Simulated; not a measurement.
BeBr2: checking an input

BeBr2 is taken as a generated cell with substituted elements and displaced atoms (not relaxed), 9 atoms in the cell.

The calculation used DFT, PBE, PAW, plane waves, scalar-relativistic.

```yaml
crystal:
  lattice:
    - [6.461539, -0.00851, 0.053968]
    - [-3.238139, 5.730369, -0.033296]
    - [0.059689, -0.008061, 7.050556]
  atoms:
    - { symbol: Be, position: [0.447492, 0.974945, 0.326151] }
    - { symbol: Be, position: [0.006046, 0.479326, 0.675008] }
    - { symbol: Be, position: [0.526347, 0.515251, 0.014654] }
    - { symbol: Br, position: [0.400045, 0.274366, 0.205327] }
    - { symbol: Br, position: [0.745552, 0.167293, 0.556859] }
    - { symbol: Br, position: [0.831823, 0.596839, 0.891084] }
    - { symbol: Br, position: [0.276337, 0.435039, 0.799775] }
    - { symbol: Br, position: [0.13778, 0.732298, 0.45588] }
    - { symbol: Br, position: [0.591652, 0.851002, 0.123828] }
hamiltonian:
  xc: pbe
  pseudopotentials: { kind: paw }
basis:
  ecutwfc: 420
kpoints:
  mp_grid: { grid: [4, 4, 3] }
scf:
  occupations: { method: fermi_dirac, width: 0.02 }
  lower_state_search: "off"
  maxiter: 80
output:
  forces: true
  stress: true
```

Gaps of semilocal functionals run low against measured ones.

The run was started with:
```sh
dft run input.yaml --threads 2 --pin off --max-ram 5120MiB --backend cpu --events-out ev --progress --plain --runs-dir out
```

Machine: 2 threads of Intel(R) Xeon(R) 6975P-C (Granite Rapids), with other jobs on the host.

Task: Does the program run this input?

Result: No, it refuses it: YAML parse error: error: line 26 column 3: unknown field `maxiter`, expected one of max_iter, algorithm, n_extra_bands, self_checks, convergence, lower_state_search, omitted_lower_state_checks, lower_solution_reach, mixing, occupations, eigensolver, initial_density, exx [...]

Task: What has to change?

Result: The fault: misspelt key scf.maxiter. The key is scf.max_iter. Without it the same cell converges in 6 iterations, with a gap of 4.89 eV on the k-mesh.
